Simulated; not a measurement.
Input

```yaml
crystal:
  lattice:
    - [0.0, 3.3662865262, 3.3662865262]
    - [3.3662865262, 0.0, 3.3662865262]
    - [3.3662865262, 3.3662865262, 0.0]
  atoms:
    - { symbol: "Y", position: [0.125, 0.125, 0.125] }
    - { symbol: "Y", position: [0.875, 0.875, 0.875] }
hamiltonian:
  xc: pbesol
  pseudopotentials:
    kind: paw
    paw:
      "Y": "pseudopotentials/Y.paw"
basis:
  ecutwfc: 420
  fft_grid_basis: typed
kpoints:
  mp_grid: { grid: [9, 9, 9], shift: [0, 0, 0] }
magnetization:
  spin_polarized: false
scf:
  occupations: { method: fermi_dirac, width: 0.1 }
  lower_state_search: "off"
output:
  stress: true
```

Output

```
Warning: the record states the generating functional pbe (its physics header spells it `PBE`), which answers neither for hamiltonian.xc's functional nor for the pbesol family's — results may be inconsistent (PPs are generated against a specific XC)
Engine: dft, aarch64-unknown-linux-gnu
Pseudopotentials: kind: paw
Pseudopotential: Y, paw, valence charge 11, recommended cutoff 420 eV (normal) 
Functional definition: PBEsol
  exchange = pbesol_x
  correlation = pbesol_c
Crystal: 2 atoms, lattice volume = 76.293 Å³
Basis set: ecut = 420 eV, 1459 PW (Γ)
Bands: 15, of which v1, the nominal top of the filled ones, is band 11 counted from 1 (10 counted from 0)
Symmetry: 48 space group operations
Space group: Fd-3m (ITA 227), of the structure as read, at distance tolerance 4.2e-5 Å
k-points: 35 of 729
Non-local potential: Y, projectors of the file, l = 0: 3, l = 1: 2, l = 2: 2, l = 3: 1
PAW form: soft (Blöchl's): semilocal exchange-correlation on the pseudo side does not see the compensation charge
PAW frozen core: Y, regenerated for the run's functional, and the local potential with it (the file was generated under x = pbe(κ = 0.804, μ = 0.2195149727645171), c = pbe(β = 0.06672455060314922))
PAW one-centre angular grid: Y, 590 points (default); XC on 64 Gauss nodes
Initial density: superposition of atomic densities (neutral atoms: chi_scale 0, normalization atom), corrected by the library's trained network
Initial wavefunctions: pseudopotential atomic-orbital guess
Functional: x = pbesol(κ = 0.804, μ = 0.12345679012345678), c = pbesol(β = 0.046)
SCF iter   1: F=—  HF=-7586.194357 eV  |F-HF|=—  |Δ(HF+E_count)|=         —  Δρ=4.00e-3  dr2=1.20e-2  ethr=1.77e-3  ⟨swp⟩=4.2  Hψ=2471  notcnv=0
SCF iter   2: F=—  HF=-7586.192316 eV  |F-HF|=—  |Δ(HF+E_count)|=   2.04e-3  Δρ=2.21e-3  dr2=4.07e-3  ethr=5.45e-5  ⟨swp⟩=1.9  Hψ=984  notcnv=0
SCF iter   3: F=—  HF=-7586.191802 eV  |F-HF|=—  |Δ(HF+E_count)|=   5.14e-4  Δρ=3.03e-4  dr2=1.59e-4  ethr=1.85e-5  ⟨swp⟩=2.0  Hψ=638  notcnv=0
SCF iter   4: F=—  HF=-7586.191775 eV  |F-HF|=—  |Δ(HF+E_count)|=   2.68e-5  Δρ=9.44e-5  dr2=8.29e-6  ethr=7.24e-7  ⟨swp⟩=2.0  Hψ=637  notcnv=0
SCF iter   5: F=—  HF=-7586.191774 eV  |F-HF|=—  |Δ(HF+E_count)|=   1.24e-6  Δρ=2.38e-5  dr2=4.93e-7  ethr=3.77e-8  ⟨swp⟩=1.0  Hψ=525  notcnv=0
SCF iter   6: F=-7586.191774 eV  HF=-7586.191774 eV  |F-HF|=2.46e-9  |Δ(HF+E_count)|=   1.53e-7  Δρ=3.45e-6  dr2=5.80e-9  ethr=4.55e-10  ⟨swp⟩=4.3  Hψ=1628  notcnv=0
SCF 1 converged in 6 iterations: F = -7586.191774 eV  dr2 = 5.80e-9
SCF converged after 6 iterations
Free energy (F): -7586.191774 eV
Harris-Foulkes:  -7586.191774 eV  (|F-HF|=2.46e-9)
Internal energy: -7586.067118 eV  (E = F + TS)
E sigma→0 (E₀):  -7586.129446 eV
Entropy (-TS):   -0.124656 eV (-62.328 meV/atom)
Fermi energy:    7.229309 eV
--- Per-component energies (eV) ---
  E_band       = -293.169401
  E_kinetic    = 613.407975
  E_local      = -1536.538879  (includes V_loc(G=0)·N_el)
  E_nonlocal   = 106.252691
  E_hartree    = 514.379108
  E_xc         = -342.193383
  E_vxc        = -394.905885  (∫ρ·V_xc dr)
  E_paw        = -5547.595093  (= ΣΔE_a)
  E_vpaw       = -110.144309  (= ΣTr[D̂ρ^β])
  E_aug_tail   = 0.000004  (compensation charges beyond the density's cutoff)
  E_ewald      = -1394.077088
  E_core_change = 0.297546  (= ΣΔE_core)
  E_smearing   = -0.124656  (= −TS)
  E_closure    = -0.000000  (closes the sum)
  Σ components = -7586.191774   (vs F -7586.191774, Δ=0.00e0)
--- Stress (GPa, compression-positive) ---
        0.604452       0.000000      -0.000000
        0.000000       0.604452       0.000000
        0.000000      -0.000000       0.604452
  P = ⅓ Tr σ = 0.6045 GPa (6.045 kbar)
```

Cost: the PBEsol equation of state behind this (2 atoms in its input) took 1 s of wall time on 2 threads of Arm Neoverse V2. The host was shared with other jobs. The program was a development build.
